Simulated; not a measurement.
The calculation used an electronic-structure code, DFT PBE, scalar-relativistic, plane waves, PAW. Settings: cutoff 420 eV, Γ-centred meshes spaced at most about 0.3 Å⁻¹, and about 0.25 Å⁻¹ or finer for metals (2π included), Gaussian smearing. No spin polarisation.

Each guess is relaxed in cell and atoms at zero pressure, on a coarse mesh first where it starts far from rest and then on a converged one. The steps can't lower the symmetry of the start, but it can rise. Energies are static (0 K, no zero-point motion).

Two unrelaxed guesses for Ga2SnSe2:

A.

```
CELL_PARAMETERS angstrom
4.17651 0.00000 0.00000
-2.08826 3.61697 0.00000
0.00000 0.00000 7.41351
ATOMIC_POSITIONS crystal
Ga 0.33333 0.66667 0.29101
Ga 0.66667 0.33333 0.70899
Sn 0.00000 0.00000 0.00000
Se 0.33333 0.66667 0.62565
Se 0.66667 0.33333 0.37435
```

B.

```
CELL_PARAMETERS angstrom
4.07083 0.00000 0.00000
-2.03542 3.52544 0.00000
0.00000 0.00000 8.14112
ATOMIC_POSITIONS crystal
Ga 0.33333 0.66667 0.03295
Ga 0.66667 0.33333 0.96705
Sn 0.00000 0.00000 0.00000
Se 0.00000 0.00000 0.73545
Se 0.00000 0.00000 0.26455
```

Question: Which guess leads to the lower structure, and by how much?

Answer: A ends lower, by 21 meV/atom. A: P-3m1 at 22.4 Å³/atom → P-3m1 at 26.1 Å³/atom; B: P-3m1 at 23.4 Å³/atom → P-3m1 at 27.1 Å³/atom. Counting Se atoms around Ga and Sn (those within 1.25 times the shortest such distance or 1.15 times the sum of covalent radii, 1.27 where that leaves under three; the shortest distance is added where it exceeds 1.18 times the sum of covalent radii), the end of A has Ga 3, Sn 6 from 4.1 Å and the end of B has Ga 3, Sn 2 from 3.5 Å. End of A. Conventional cell: a = 3.737 Å, c = 10.782 Å. Ga is surrounded by 3 Se at 2.50 Å and 3 Sn at 3.11 Å; Sn is surrounded by 6 Ga at 3.11 Å; around Se lie 3 Ga at 2.50 Å. End of B. Conventional cell: a = 3.758 Å, c = 11.073 Å. Ga has 3 Se at 2.53 Å and 3 Sn at 3.13 Å; Sn has 6 Ga at 3.13 Å, 2 Se at 3.54 Å and 6 Sn at 3.76 Å; around Se lie 3 Ga at 2.53 Å and 1 Sn at 3.54 Å.

Ends held by symmetry can be saddle points. For metals, differences of a few meV/atom aren't resolved. No dispersion correction is applied, so the spacing and binding between layers, chains or molecules are poorly described (P-3m1 at 26.1 Å³/atom, P-3m1 at 27.1 Å³/atom), and this can change margins and order among such cells.
